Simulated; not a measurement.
Method: DFT PBE, scalar-relativistic, plane waves, PAW, and for the lanthanide a 4f-in-core norm-conserving potential. Several structures of DyAs₄Os were relaxed, and the powder pattern of one of them was computed from 10° to 70° in 2θ (λ = 1.5406 Å; lines under 1 % are left out).

Cu Kα1 powder pattern (kinematic, no thermal factors).
| 2θ (°) | relative intensity |
| --- | --- |
| 16.16 | 63 |
| 20.39 | 1 |
| 31.25 | 82 |
| 37.91 | 71 |
| 41.46 | 25 |
| 42.58 | 100 |
| 49.89 | 8 |
| 54.70 | 25 |
| 57.40 | 6 |
| 57.43 | 10 |
| 64.33 | 15 |
| 64.35 | 21 |
| 68.43 | 6 |

Question: Which structure gives it?
A.

Space group P4/mmm (No. 123). a = 4.093 Å, b = 4.093 Å, c = 7.552 Å, α = 90.00°, β = 90.00°, γ = 90.00°
```tsv
atom	site	symmetry	x	y	z
Dy	1a	4/mmm	0.0000	0.0000	0.0000
As	4i	2mm.	0.5000	0.0000	0.7096
Os	1d	4/mmm	0.5000	0.5000	0.5000
```

B.

Space group I4/mmm (No. 139). a = 4.742 Å, b = 4.742 Å, c = 10.959 Å, α = 90.00°, β = 90.00°, γ = 90.00°
```json
{"atom": "Dy", "site": "2b", "symmetry": "4/mmm", "x": "0.5000", "y": "0.5000", "z": "0.0000"}
{"atom": "As", "site": "8g", "symmetry": "2mm.", "x": "0.0000", "y": "0.5000", "z": "0.3652"}
{"atom": "Os", "site": "2a", "symmetry": "4/mmm", "x": "0.0000", "y": "0.0000", "z": "0.0000"}
```

C.

Space group Cmmm (No. 65). a = 5.463 Å, b = 6.708 Å, c = 6.958 Å, α = 90.00°, β = 90.00°, γ = 90.00°
| atom | site | symmetry | x | y | z |
| --- | --- | --- | --- | --- | --- |
| Dy | 2a | mmm | 0.0000 | 0.0000 | 0.0000 |
| As | 8m | ..2 | 0.2500 | 0.2500 | 0.2917 |
| Os | 2d | mmm | 0.0000 | 0.0000 | 0.5000 |

Answer: B. Its strongest line, at 2θ = 42.58°, has d = λ/(2 sin θ) = 2.122 Å and is the (1 1 4) reflection of the conventional I4/mmm cell with a = 4.742 Å, c = 10.959 Å. The others have their strongest lines at 24.7° (A); 21.0° (C).

The cells needn't be stable.

The lanthanide is trivalent by construction, without f bands, f moments or other valences.
